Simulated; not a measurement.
## ZrO₂ under strain — ⁹¹Zr nuclear quadrupole resonance

Cell: a measured structure from the Crystallography Open Database (COD), relaxed with PBE at fixed cell and then changed (z stretched by 1 %, ions relaxed).

```xyz
6
Lattice="3.5961 0.0000 0.0000 0.0000 3.5961 0.0000 0.0000 0.0000 5.2288" Properties=species:S:1:pos:R:3 pbc="T T T"
Zr    0.0000    0.0000    0.0000
Zr    1.7980    1.7980    2.6144
O     0.0000    1.7980    1.0345
O     0.0000    1.7980    3.6489
O     1.7980    0.0000    1.5799
O     1.7980    0.0000    4.1943
```

Sites (sets of like atoms) are named by element and the number of their first atom in this list.

All values are calculated (DFT, PBE, plane waves and PAW, scalar-relativistic, 420 eV cutoff, Γ-centred 8×8×6 k-points, Fermi–Dirac smearing 0.02 eV), not measured.

⁹¹Zr: I = 5/2, Q = -176.0 mb (year-2017 value). Static lattice, zero field.

Question: At which frequencies do the ⁹¹Zr NQR lines lie?

Answer: For I = 5/2 and η = 0 the lines are 3|C_Q|/20 and twice that; η pulls their ratio below 2.

```csv
site,atoms,V_zz (10²¹ V/m²),C_Q (MHz),η,line frequencies (MHz)
Zr,"1, 2",5.60,-23.8,0.00,"3.58, 7.15"
```

An axis of threefold or higher order runs through Zr, so V_zz lies along it and η is zero.

Without spin–orbit coupling (the program notes it for Zr) the gradients can shift by some per cent, and by up to a factor of two, as the program warns.

Run time: the run behind this (6 atoms in its input) needed 13 s on one thread of Intel Xeon 6975P-C (Granite Rapids), with a peak memory of 0.51 GiB. The command was `dft run input.yaml --threads 1 --pin off --max-ram 3072MiB --backend cpu --events-out ev --progress --plain --runs-dir out`. The host was shared with other jobs. The program was a development build.
